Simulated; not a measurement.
A trial cell of GaB5Sb6, before relaxation:

```
Ga B Sb
1.0
     3.82653    0.00000    0.00000
     0.00000    3.82653    0.00000
     0.00000    0.00000   16.23460
Ga B Sb
1 5 6
Direct
  0.50000 0.50000 0.50000
  0.00000 0.00000 0.66667
  0.50000 0.50000 0.83333
  0.00000 0.00000 0.00000
  0.50000 0.50000 0.16667
  0.00000 0.00000 0.33333
  0.50000 0.00000 0.91667
  0.00000 0.50000 0.08333
  0.50000 0.00000 0.25000
  0.00000 0.50000 0.41667
  0.50000 0.00000 0.58333
  0.00000 0.50000 0.75000
```

Theory: DFT PBE, scalar-relativistic, plane waves, PAW. Cutoff 420 eV, Gaussian smearing, Γ-centred meshes. Cell and atoms relax first on a coarse mesh and then on a finer one. In between, the cell is made exact in the group found at 0.06 Å. In metals the finer mesh still leaves noise of several meV/atom or more. The steps can't lower the symmetry of their start. No spin polarisation.

A guess keeps its type if space group and coordination stay and the shape of the cell changes little (axis ratios within about 15 %, angles within 6°); the volume may change.

Question: Does this structure survive the relaxation?

Answer: It keeps its type. The symmetry stays P-4m2 (No. 115). The volume per atom grows by 0.9 %, from 19.8 to 20.0 Å³. The shortest distance goes from 2.34 Å (B–Sb and Ga–Sb) to 2.31 Å (B–Sb). The ratio c/a of the conventional cell changes by a factor of 1.02. Counting neighbours within 15 % of an atom's shortest distance, the start has B 4, Ga 4, Sb 4 and the end B 4, Ga 4, Sb 4.

The last run used a 10×10×4 mesh (in the run's order of axes) for its 12-atom cell and Gaussian smearing of 0.10 eV. Spin–orbit coupling, which can matter for Sb, is left out. A structure relaxed within its symmetry needn't be a true minimum.

Wall time of the runs with 12 atoms in the input, where recorded: PBE single point, 3.9 s; PBE cell relaxation (2 runs), 29 s to 5.2 min each. They ran on one thread of Intel Xeon 6975P-C (Granite Rapids). Launch command: `dft run input.yaml --threads 1 --pin off --max-ram 2560MiB --backend cpu --events-out ev --progress --plain --runs-dir out`. The times give a sense of scale, and aren't a controlled comparison. The hosts were shared, so the times are rough. The program was a development build.
